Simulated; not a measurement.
# TaF3: input and output

The input, for the program (plane waves, PAW):

```yaml
crystal:
  lattice:
    - [3.88152836, -0.03263163, 0.00636175]
    - [-0.03263163, 3.86063275, 0.00110518]
    - [0.00636175, 0.00110518, 3.97786524]
  atoms:
    - { symbol: Ta, position: [0.988993, 0.010286, 0.000291] }
    - { symbol: F, position: [0.500119, 0.005025, 0.011241] }
    - { symbol: F, position: [0.998005, 0.509703, 0.957932] }
    - { symbol: F, position: [0.017178, 0.008152, 0.501546] }
kpoints:
  mp_grid: { grid: [5, 5, 5], shift: [0.5, 0.0, 0.5] }
magnetization:
  spin_polarized: false
scf:
  occupations: { method: fermi_dirac, width: 0.0368 }
  lower_state_search: "off"
  max_iter: 200
hamiltonian:
  pseudopotentials: { kind: paw }
  xc: pbe
basis:
  ecutwfc: 420
  fft_grid_basis: typed
output:
  forces: true
  stress: true
  eigenvalues: true
  bader: true
  populations: true
  elf: true
  write_potential: true
  volumetric_format: npy
  dos:
    e_range: [-12, 8]
    de: 0.05
    projected: { site_lists: { F: [F], Ta: [Ta] } }
checkpoint:
  read: saved_state
```

The run starts from an earlier solution of this cell. 

Output (shortened):

```
Pseudopotentials: kind: paw
Pseudopotential: Ta, paw, valence charge 13, recommended cutoff 420 eV (normal), Ta.paw
Pseudopotential: F, paw, valence charge 7, recommended cutoff 420 eV (normal), F.paw
Functional definition: PBE
  exchange = pbe_x(kappa = kappa, mu = beta*pi^2/3)
  correlation = pbe_c(beta = beta)
Crystal: 4 atoms, lattice volume = 59.605 Å³
Basis set: ecut = 420 eV, 1185 PW (Γ), exchange–correlation on 54×54×54 points (8 copies of the dense FFT grid, shifted against one another)
Bands: 21, of which v1, the nominal top of the filled ones, is band 17 counted from 1 (16 counted from 0)
Symmetry: 1 space group operations
Space group: P1 (ITA 1), of the structure as read, at distance tolerance 3.9e-5 Å
k-points: 63 of 125 (time reversal used)
Initial density: read from a saved state, or passed on in memory by an earlier SCF of this step, an earlier step, the calling program or the single point that the run made first
Functional: x = pbe(κ = 0.804, μ = 0.2195), c = pbe(β = 0.0667)
Free energy (F): -12357.6985 eV
Harris-Foulkes:  -12357.6985 eV  (|F-HF|=8.48e-9)
Internal energy: -12357.6853 eV  (E = F + TS)
E sigma→0 (E₀):  -12357.6919 eV
Entropy (-TS):   -0.0131 eV (-3.282 meV/atom)
Fermi energy:    10.1550 eV
--- Per-component energies (eV) ---
  E_band       = -372.5636
  E_kinetic    = 997.8788
  E_local      = -3349.1917  (includes V_loc(G=0)·N_el)
  E_nonlocal   = 237.3976
  E_hartree    = 1283.2243
  E_xc         = -457.9159
  E_vxc        = -510.9228  (∫ρ·V_xc dr)
  E_paw        = -9001.0743  (= ΣΔE_a)
  E_vpaw       = -314.1836  (= ΣTr[D̂ρ^β])
  E_aug_tail   = 0.0062  (compensation charges beyond the density's cutoff)
  E_ewald      = -2068.0104
  E_smearing   = -0.0131  (= −TS)
--- Forces (eV/Å), atoms counted from 1 ---
  atom   1  Ta     1.9295    -0.1976    -0.2276
  atom   2  F     -1.6290     0.0763    -0.1448
  atom   3  F     -0.1078     0.0933     0.6019
  atom   4  F     -0.1928     0.0281    -0.2295
--- Stress (GPa, compression-positive) ---
       27.8355      -0.5644      -0.2587
       -0.5644      28.4396      -0.0813
       -0.2587      -0.0813      17.7634
  P = ⅓ Tr σ = 24.6795 GPa (246.795 kbar)
--- Bader charges: 4 sites ---
  site symbol  charge [e]  shift [e]
     0     Ta      2.2685     0.0076
     1      F     -0.7529     0.0029
     2      F     -0.7520     0.0028
     3      F     -0.7636     0.0019
```

Origin: a known structure type with other elements, at an estimated volume, so it need not be a known compound. Caveats: many states at the Fermi level without spin polarisation, so a magnetic state may lie lower; the k mesh is coarse if the cell is a metal; atoms or cell far from equilibrium.

Run time: the run behind this (4 atoms in its input) took 61 s of wall time on one thread (processor not recorded). The program was a development build.
